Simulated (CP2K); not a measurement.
# TePt (P-6m2) in CP2K: reference runs, part 2 of 3

CP2K 2026.2. The steps go on from the part before.

## 3. Single point, PBE (atoms moved at random, drawn with an rms of 0.05 Å)

tept_scf.inp reads:

```
&GLOBAL
  PROJECT tept_scf
  RUN_TYPE ENERGY_FORCE
  PRINT_LEVEL LOW
&END GLOBAL
&FORCE_EVAL
  METHOD QS
  STRESS_TENSOR ANALYTICAL
  &DFT
    BASIS_SET_FILE_NAME BASIS_MOLOPT_UZH
    POTENTIAL_FILE_NAME POTENTIAL_UZH
    &MGRID
      CUTOFF 450
      REL_CUTOFF 60
      NGRIDS 5
    &END MGRID
    &QS
      METHOD GPW
      EPS_DEFAULT 1.0E-10
    &END QS
    &KPOINTS
      SCHEME MONKHORST-PACK 8 8 7
      GAMMA_CENTERED T
      SYMMETRY T
      SYMMETRY_BACKEND SPGLIB
    &END KPOINTS
    &SCF
      SCF_GUESS ATOMIC
      EPS_SCF 1.0E-6
      MAX_SCF 100
      ADDED_MOS 13
      CHOLESKY OFF
      EPS_EIGVAL 1.0E-7
      &DIAGONALIZATION ON
        ALGORITHM STANDARD
      &END DIAGONALIZATION
      &MIXING ON
        METHOD BROYDEN_MIXING
        ALPHA 0.4
        BETA 1.5
        NBUFFER 8
      &END MIXING
      &SMEAR ON
        METHOD FERMI_DIRAC
        ELECTRONIC_TEMPERATURE [K] 580.226
      &END SMEAR
    &END SCF
    &XC
      &XC_FUNCTIONAL PBE
      &END XC_FUNCTIONAL
    &END XC
    &PRINT
      &KPOINTS ON
      &END KPOINTS
      &MULLIKEN ON
      &END MULLIKEN
      &MO ON
        ENERGIES T
        OCCUPATION_NUMBERS T
        &EACH
          QS_SCF 0
        &END EACH
        ADD_LAST NUMERIC
      &END MO
      &LOWDIN ON
      &END LOWDIN
      &HIRSHFELD ON
        SHAPE_FUNCTION DENSITY
      &END HIRSHFELD
    &END PRINT
  &END DFT
  &SUBSYS
    &CELL
      A 3.9548758500 0.0000000000 0.0000000000
      B -1.9774379300 3.4250229600 0.0000000000
      C 0.0000000000 0.0000000000 3.8597628900
      PERIODIC XYZ
    &END CELL
    &COORD
      SCALED
      Pt  0.0085090000 0.0033000000 -0.0137050000
      Te  0.6513250000 0.3293910000 0.5054590000
    &END COORD
    &KIND Pt
      BASIS_SET TZVP-MOLOPT-PBE-GTH-q18
      POTENTIAL GTH-PBE-q18
    &END KIND
    &KIND Te
      BASIS_SET TZVP-MOLOPT-PBE-GTH-q6
      POTENTIAL GTH-PBE-q6
    &END KIND
    &PRINT
      &ATOMIC_COORDINATES ON
      &END ATOMIC_COORDINATES
      &CELL ON
      &END CELL
    &END PRINT
  &END SUBSYS
  &PRINT
    &FORCES ON
    &END FORCES
    &STRESS_TENSOR ON
    &END STRESS_TENSOR
  &END PRINT
&END FORCE_EVAL
```

Potentials or basis: POTENTIAL_UZH Pt GTH-PBE-q18, Te GTH-PBE-q6; TZVP-MOLOPT-PBE-GTH basis.

Launch:

```sh
OMP_NUM_THREADS=1 cp2k.psmp -i tept_scf.inp -o tept_scf.out
```

tept_scf.out:

```text

 CP2K| version string:                                       CP2K version 2026.2
 CP2K| Input file name                                              tept_scf.inp

 GLOBAL| Force Environment number                                              1
 GLOBAL| Basis set file name                                    BASIS_MOLOPT_UZH
 GLOBAL| Potential file name                                       POTENTIAL_UZH
 GLOBAL| MM Potential file name                                     MM_POTENTIAL
 GLOBAL| Coordinate file name                                      __STD_INPUT__
 GLOBAL| Method name                                                        CP2K
 GLOBAL| Project name                                                   tept_scf
 GLOBAL| Run type                                                   ENERGY_FORCE
 GLOBAL| FFT library                                                       FFTW3
[... 5 lines left out ...]
 GLOBAL| Global print level                                                  LOW
 GLOBAL| Total number of message passing processes                             1
 GLOBAL| Number of threads for this process                                    1
 GLOBAL| CPU model name           Intel(R) Xeon(R) Platinum 8259CL CPU @ 2.50GHz

 CELL| Volume [angstrom^3]:                                            52.282575
 CELL| Vector a [angstrom]:       3.955     0.000     0.000   |a| =     3.954876
 CELL| Vector b [angstrom]:      -1.977     3.425     0.000   |b| =     3.954876
 CELL| Vector c [angstrom]:       0.000     0.000     3.860   |c| =     3.859763
 CELL| Angle (b,c), alpha [degree]:                                    90.000000
 CELL| Angle (a,c), beta  [degree]:                                    90.000000
 CELL| Angle (a,b), gamma [degree]:                                   120.000000
 CELL| Numerically orthorhombic:                                              NO
 CELL| Periodicity                                                           XYZ

 CELL_REF| Volume [angstrom^3]:                                        52.282575
 CELL_REF| Vector a [angstrom     3.955     0.000     0.000   |a| =     3.954876
 CELL_REF| Vector b [angstrom    -1.977     3.425     0.000   |b| =     3.954876
 CELL_REF| Vector c [angstrom     0.000     0.000     3.860   |c| =     3.859763
 CELL_REF| Angle (b,c), alpha [degree]:                                90.000000
 CELL_REF| Angle (a,c), beta  [degree]:                                90.000000
 CELL_REF| Angle (a,b), gamma [degree]:                               120.000000
 CELL_REF| Numerically orthorhombic:                                          NO
 CELL_REF| Periodicity                                                       XYZ
[... 12 lines left out ...]
                             - Atoms:                                          2
                             - Shell sets:                                     2
                             - Shells:                                        18
                             - Primitive Cartesian functions:                 10
                             - Cartesian basis functions:                     59
                             - Spherical basis functions:                     52

  Maximum angular momentum of- Orbital basis functions:                        3
                             - Local part of the GTH pseudopotential:          2
                             - Non-local part of the GTH pseudopotential:      5

 MODULE QUICKSTEP: ATOMIC COORDINATES IN ANGSTROM

   Atom Kind Element         X             Y             Z       Z(eff)     Mass
      1    1 Pt   78      0.027126      0.011303     -0.052898  18.0000 195.0840
      2    2 Te   52      1.924559      1.128172      1.950952   6.0000 127.6000

 SCF PARAMETERS         Density guess:                                    ATOMIC
                        --------------------------------------------------------
                        max_scf:                                             100
                        max_scf_history:                                       0
                        max_diis:                                              4
[... 5 lines left out ...]
                        --------------------------------------------------------
                        level_shift [a.u.]:                             0.000000
                        added MOs                                        13    0
[... 83 lines left out ...]
     4 Broy./Diag. 0.40E+00    5.9     0.05304649      -128.3949901263  2.66E-01
     5 Broy./Diag. 0.40E+00    5.7     0.00593120      -128.3730591847  2.19E-02
     6 Broy./Diag. 0.40E+00    5.0     0.00474209      -128.3523700592  2.07E-02
     7 Broy./Diag. 0.40E+00    4.9     0.00130408      -128.3460570628  6.31E-03
     8 Broy./Diag. 0.40E+00    4.8     0.00042363      -128.3477067329 -1.65E-03
     9 Broy./Diag. 0.40E+00    4.9     0.00042222      -128.3489835502 -1.28E-03
    10 Broy./Diag. 0.40E+00    5.6     0.00004971      -128.3489448532  3.87E-05
    11 Broy./Diag. 0.40E+00    5.7     0.00004648      -128.3488178788  1.27E-04
    12 Broy./Diag. 0.40E+00    5.7     0.00001050      -128.3488094445  8.43E-06
    13 Broy./Diag. 0.40E+00    5.5     0.00000296      -128.3488057816  3.66E-06
    14 Broy./Diag. 0.40E+00    5.5     0.00000247      -128.3487960077  9.77E-06
    15 Broy./Diag. 0.40E+00    5.7     0.00000026      -128.3487929479  3.06E-06

  *** SCF run converged in    15 steps ***

  Electronic density on regular grids:        -24.0000000012       -0.0000000012
  Core density on regular grids:               23.9999999973       -0.0000000027
  Total charge density on r-space grids:       -0.0000000039
  Total charge density g-space grids:          -0.0000000039

  Overlap energy of the core charge distribution:               0.00000000002897
  Self energy of the core charge distribution:               -200.37192852168150
  Core Hamiltonian energy:                                     44.10469128966336
  Hartree energy:                                              41.38913915270192
  Exchange-correlation energy:                                -13.47022483015748
  Electronic entropic energy:                                  -0.00047003828967
  Fermi energy:                                                 0.26581136823416

  Total energy:                                              -128.34879294788138
  Total energy (extrapolated to T->0):                       -128.34855792873654

 MO| EIGENVALUES AND OCCUPATION NUMBERS FOR K POINT 1
 MO|
 MO|  Index      Eigenvalue [a.u.]        Eigenvalue [eV]             Occupation
 MO|      1              -3.312547             -90.138981               2.000000
 MO|      2              -1.652120             -44.956479               2.000000
 MO|      3              -1.648659             -44.862305               2.000000
 MO|      4              -1.645980             -44.789400               2.000000
 MO|      5              -0.138377              -3.765418               2.000000
 MO|      6               0.087923               2.392509               2.000000
[... 420 lines left out ...]
 MO|     24               1.040972              28.326277               0.000000
 MO|     25               1.081563              29.430821               0.000000
 MO| Sum:                                                              25.991279
 MO| E(Fermi):            0.265811 a.u.          7.233095 eV

 [... the levels of further k-points ...]

 !-----------------------------------------------------------------------------!
                     Mulliken Population Analysis

 #  Atom  Element  Kind  Atomic population                           Net charge
       1     Pt       1         18.284976                             -0.284976
       2     Te       2          5.715024                              0.284976
 # Total charge                             24.000000                  0.000000

 !-----------------------------------------------------------------------------!

 !-----------------------------------------------------------------------------!
                           Hirshfeld Charges

  #Atom  Element  Kind  Ref Charge     Population                    Net charge
      1       Pt     1      18.000         18.047                        -0.047
      2       Te     2       6.000          5.953                         0.047

  Total Charge                                                            0.000
 !-----------------------------------------------------------------------------!

 LOWDIN POPULATION ANALYSIS

 #  Atom  Element  Kind  Atomic population                           Net charge
       1     Pt       1         19.919306                             -1.919306
       2     Te       2          4.080694                              1.919306
 # Total charge                             24.000000                  0.000000

 ENERGY| Total FORCE_EVAL ( QS ) energy [hartree]           -128.348792848831238

 FORCES| Atomic forces [hartree/bohr]
 FORCES|   Atom     x               y               z               |f|
 FORCES|      1  1.38277893E-03  3.28389271E-04 -1.76633548E-03   2.26712552E-03
 FORCES|      2 -1.38654024E-03 -3.29803304E-04  1.74834874E-03   2.25565675E-03
 FORCES| Sum    -3.76130740E-06 -1.41403291E-06 -1.79867389E-05
 FORCES| Total atomic force                                       1.84301302E-05

 STRESS| Analytical stress tensor [bar]
 STRESS|                        x                   y                   z
 STRESS|      x       -8.75503705440E+04  -4.96614858992E+03  -2.40943544989E+03
 STRESS|      y       -4.96614858992E+03  -8.55905659319E+04  -9.70080328333E+02
 STRESS|      z       -2.40943544989E+03  -9.70080328333E+02  -1.33404218467E+05
 STRESS| 1/3 Trace                                            -1.02181718314E+05
 STRESS| Determinant                                          -9.95816452344E+14

 STRESS| Eigenvectors and eigenvalues of the analytical stress tensor [bar]
 STRESS|                        1                   2                   3
 STRESS| Eigenvalues  -1.33562290357E+05  -9.14861731207E+04  -8.14966914654E+04
 STRESS|      x           0.055062221695      0.768246838201     -0.637781269195
 STRESS|      y           0.025884628938      0.637437343289      0.770067282363
 STRESS|      z           0.998147352712     -0.058910346918      0.015212931973
```

It took 95 s on 1 thread of Intel Xeon Platinum 8259CL at 2.50GHz (Skylake/Cascade Lake), shared host; peak memory 0.39 GiB.

Results:

* Free energy: -3492.5483 eV
* Pressure: -10.2 GPa
* Largest force: 0.117 eV/Å
* Band gap on the k mesh: none (metal or under the smearing width)
* Mulliken charges: Pt -0.28; Te +0.28 e
* Hirshfeld charges: Pt -0.05; Te +0.05 e

Forces on the atoms (eV/Å):
```
Pt   0.071  0.017 -0.091
Te  -0.071 -0.017  0.090
```

Stress tensor (GPa, compression positive):
```
 -8.76  -0.50  -0.24
 -0.50  -8.56  -0.10
 -0.24  -0.10 -13.34
```

Levels at points of the mesh, in eV from the Fermi level:
```tsv
k point	band 9	band 10	band 11	band 12	band 13	band 14	band 15	band 16
(0.00, 0.00, 0.00)	-2.15	-1.98	-1.45	0.38	0.79	1.03	6.66	6.96
(0.00, 0.50, 0.00)	-2.36	-2.08	-1.38	-1.06	1.37	2.39	5.76	7.30
(0.50, 0.00, 0.00)	-2.30	-2.02	-1.46	-1.16	1.61	2.56	5.67	7.09
(0.50, 0.50, 0.00)	-2.41	-2.10	-1.36	-1.05	1.28	2.35	5.79	7.37
```

Caveat: Mulliken charges move with the basis; with these potentials and basis sets, volumes of gold and of layered tellurides can stand 1.5 % and more from those of plane-wave programs; the basis of atomic orbitals isn't converged, which shifts pressures, moduli and gaps. The run has no spin-orbit coupling, so splittings on Pt, Te are missing.

## 4. Single point, PBE, 26.14 Å³/atom

tept_eos.inp reads:

```
&GLOBAL
  PROJECT tept_eos
  RUN_TYPE ENERGY_FORCE
  PRINT_LEVEL LOW
&END GLOBAL
&FORCE_EVAL
  METHOD QS
  STRESS_TENSOR ANALYTICAL
  &DFT
    BASIS_SET_FILE_NAME BASIS_MOLOPT_UZH
    POTENTIAL_FILE_NAME POTENTIAL_UZH
    &MGRID
      CUTOFF 450
      REL_CUTOFF 60
      NGRIDS 5
    &END MGRID
    &QS
      METHOD GPW
      EPS_DEFAULT 1.0E-10
    &END QS
    &KPOINTS
      SCHEME MONKHORST-PACK 8 8 7
      GAMMA_CENTERED T
      SYMMETRY T
      SYMMETRY_BACKEND SPGLIB
    &END KPOINTS
    &SCF
      SCF_GUESS ATOMIC
      EPS_SCF 1.0E-6
      MAX_SCF 100
      ADDED_MOS 13
      CHOLESKY OFF
      EPS_EIGVAL 1.0E-7
      &DIAGONALIZATION ON
        ALGORITHM STANDARD
      &END DIAGONALIZATION
      &MIXING ON
        METHOD BROYDEN_MIXING
        ALPHA 0.4
        BETA 1.5
        NBUFFER 8
      &END MIXING
      &SMEAR ON
        METHOD FERMI_DIRAC
        ELECTRONIC_TEMPERATURE [K] 580.226
      &END SMEAR
    &END SCF
    &XC
      &XC_FUNCTIONAL PBE
      &END XC_FUNCTIONAL
    &END XC
    &PRINT
      &KPOINTS ON
      &END KPOINTS
      &MULLIKEN ON
      &END MULLIKEN
      &MO ON
        ENERGIES T
        OCCUPATION_NUMBERS T
        &EACH
          QS_SCF 0
        &END EACH
        ADD_LAST NUMERIC
      &END MO
    &END PRINT
  &END DFT
  &SUBSYS
    &CELL
      A 3.9548758500 0.0000000000 0.0000000000
      B -1.9774379300 3.4250229600 0.0000000000
      C 0.0000000000 0.0000000000 3.8597628900
      PERIODIC XYZ
    &END CELL
    &COORD
      SCALED
      Pt  0.0000000000 0.0000000000 0.0000000000
      Te  0.6666666667 0.3333333333 0.5000000000
    &END COORD
    &KIND Pt
      BASIS_SET TZVP-MOLOPT-PBE-GTH-q18
      POTENTIAL GTH-PBE-q18
    &END KIND
    &KIND Te
      BASIS_SET TZVP-MOLOPT-PBE-GTH-q6
      POTENTIAL GTH-PBE-q6
    &END KIND
    &PRINT
      &ATOMIC_COORDINATES ON
      &END ATOMIC_COORDINATES
      &CELL ON
      &END CELL
      &SYMMETRY ON
      &END SYMMETRY
    &END PRINT
  &END SUBSYS
  &PRINT
    &FORCES ON
    &END FORCES
    &STRESS_TENSOR ON
    &END STRESS_TENSOR
  &END PRINT
&END FORCE_EVAL
```

Launch:

```sh
OMP_NUM_THREADS=1 cp2k.psmp -i tept_eos.inp -o tept_eos.out
```

Run time: 63 s. Hardware: 1 thread of Intel Xeon Platinum 8259CL at 2.50GHz (Skylake/Cascade Lake), shared host; peak memory 0.34 GiB.

It converged, with:

```
Free energy            : -3492.5413 eV
Pressure               : -10.5 GPa
Band gap on the k mesh : none (metal or under the smearing width)
Mulliken charges       : Pt -0.28; Te +0.28 e
```

Caveat: Mulliken charges move with the basis; with these potentials and basis sets, volumes of gold and of layered tellurides can stand 1.5 % and more from those of plane-wave programs; the basis of atomic orbitals isn't converged, which shifts pressures, moduli and gaps.

(Continued in part 3 of 3.)
